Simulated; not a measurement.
Theory: DFT PBE, scalar-relativistic, plane waves, PAW. All cells share a 420 eV cutoff and Γ-centred k meshes spaced about 0.3 Å⁻¹ or finer (0.25 for metals, 2π included). Collinear spin in cells that started with moments and kept them past the coarse steps, no spin elsewhere.

Temperature and zero-point effects are left out. All come from trial cells, and lower structures may exist.

Task: Which of these relaxed structures of Sr4Sc is the lowest in energy?
A. Space group P6_3mc (No. 186), hexagonal, a = 7.800 Å, c = 9.464 Å. Sr on a site of symmetry 3m has 1 Sc at 3.40 Å, 3 Sr at 3.88 Å and 6 Sr at 4.21 Å; Sr on a site of symmetry m has 1 Sc at 3.72 Å, 5 Sr at 3.85–3.95 Å, 2 Sr at 4.21 Å and 2 Sc at 4.30 Å; around Sc lie 1 Sr at 3.40 Å, 3 Sr at 3.72 Å and 6 Sr at 4.30 Å.
B. Space group I4/m (No. 87), tetragonal, a = 9.072 Å, c = 5.659 Å. Sr is surrounded by 9 Sr at 3.94–4.23 Å and 3 Sc at 3.99–4.06 Å; around Sc lie 12 Sr at 3.99–4.06 Å.

Result: B. It has Sr and Sc ordered on fcc sites, space group I4/m (No. 87); the next, A, with space group P6_3mc (No. 186), lies 148 meV/atom higher. Largest moments: B 0.6 μB, A 0.5 μB. Counting all near atoms (those within 1.25 times the shortest distance at each site; a plus sign parts nearer from farther groups; a slash parts the counts of unlike sites), the lowest has Sr 12, Sc 12 and the next has Sr 1+9/10, Sc 4. Even the lowest lies +0.24 eV/atom against the elements.

The magnetic state reached may not be the lowest. Cells relaxed within their symmetry can be saddle points. Some candidate types were left out of the draw beforehand, so a known form may be missing.

Time and hardware: 4 of the runs behind this (PBE cell relaxation; inputs of 5 to 10 atoms) took 29 s to 17 min of wall time each, on one thread of Arm Neoverse V1. Launch command: `dft run input.yaml --threads 1 --pin off --max-ram 2560MiB --backend cpu --events-out ev --progress --plain --runs-dir out`. The hosts were shared with other jobs. The program was a development build.
